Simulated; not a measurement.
Crystal: GaF.

```
Ga F
1.0
     0.00000    2.57696    2.57696
     2.57696    0.00000    2.57696
     2.57696    2.57696    0.00000
Ga F
1 1
Direct
  0.25000 0.25000 0.25000
  0.00000 0.00000 0.00000
```

The cell was built by a generator and needn't be a form met in nature.

Base run:

| Property | Result |
| --- | --- |
| Program | unnamed code |
| Functional | PBEsol |
| Potentials or basis | built-in PAW |
| Cutoff | 420 eV (not typed: the program's choice for these potentials) |
| k mesh | 9 × 9 × 9 |
| Occupations | fermi-dirac, width 0.05 eV |
| Spin | no spin polarisation |

Its results: band gap on the k mesh 0.92 eV, direct; pressure 10.9 GPa.

Task: The run is repeated on the same cell with these changes: functional from PBEsol to PBE; occupations from fermi-dirac, width 0.05 eV to gaussian, width 0.012 eV. What comes out?

Result: Band gap on the k mesh 1.01 eV, direct; pressure 14.5 GPa.

Caveats: the k mesh misses the band edges, so the gap on the mesh is wider than the one along the path (some runs); the PAW data sets come from PBE, with cores solved anew for the run's functional, which leaves a small shift of forces and pressure (some runs); odd divisions of the mesh miss points on the zone boundary, where band edges often lie, so the gap on the mesh can be too wide (some runs).

Wall times with 2 atoms in the input: PBE single point, 0.79 s; PBEsol band structure, 2.1 s. They ran on 2 threads of Arm Neoverse V2. Launch command: `dft run input.yaml --threads 2 --pin off --max-ram 5632MiB --backend cpu --events-out ev --progress --plain --runs-dir out`. Each time covers all that its run computed. The hosts were shared, so the times are rough. The program was a development build.
